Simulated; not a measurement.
LaYN2, ordered on the rocksalt lattice (P4/mmm) with 4 atoms a cell, relaxed with r2SCAN. It is tetragonal, P4/mmm (No. 123); conventional cell a = 3.620 Å, c = 5.116 Å, 16.76 Å³ an atom. Around Y lie 6 N at 2.56 Å; around N lie 2 Y at 2.56 Å and 4 La at 2.56 Å; around La lie 6 N at 2.56 Å; around N lie 2 La at 2.56 Å and 4 Y at 2.56 Å.

The axes x, y and z are those of this cell:
```
CELL_PARAMETERS angstrom
3.62033 0.00000 0.00000
0.00000 3.62033 0.00000
0.00000 0.00000 5.11602
ATOMIC_POSITIONS crystal
Y 0.00000 0.00000 0.00000
N 0.00000 0.00000 0.50000
La 0.50000 0.50000 0.50000
N 0.50000 0.50000 0.00000
```

Unstrained: HSE06 gives a direct gap of 0.518 eV at M. A second conduction valley, at Γ, lies only 0 meV higher, so their order isn't settled. Meshes: HSE06 6×6×4. Strains are changes of length per length. After each strain the atoms were relaxed again with r2SCAN within the symmetry that the strain leaves, so tilts or polar shifts that break it weren't tested; points keep the names that they have in the unstrained zone. Simulation only: spin-unpolarised, and no claim that this is the phase found in nature.

Q: Estimate what epitaxial +3.57 % in the xy plane, free normal strain -2.19 % does to the gap.

A: HSE06: the gap goes from 0.518 to 0.513 eV (-0.005 eV); the edges move from M to M → Γ.

Q: Estimate what uniaxial -0.58 % along z, other directions held does to the gap.

A: HSE06: the gap goes from 0.518 to 0.500 eV (-0.018 eV); the edges move from M to M → Γ; least and direct gap lie within 0.04 eV, so its kind isn't settled.

Spin-orbit coupling is left out.

The meshes of the hybrids are coarse, so their gaps aren't converged to the digits shown.

Run times: 6 timed runs behind this (inputs of 4 atoms) took 4.3 s to 2.3 min of wall time each (median 48 s), on 2 to 4 threads of Arm Neoverse V1 (where recorded). For example: r2SCAN relaxation, 15 s on 2 threads; HSE06 single point (3 runs), 82 s to 2.3 min each on 2 to 4 threads. Launch command of the longest: `dft run input.yaml --threads 2 --pin off --max-ram 2211MiB --backend cpu --events-out ev --progress --plain --runs-dir out`. Each time covers all that its run computed. Some hosts were shared, and the program was a development build.
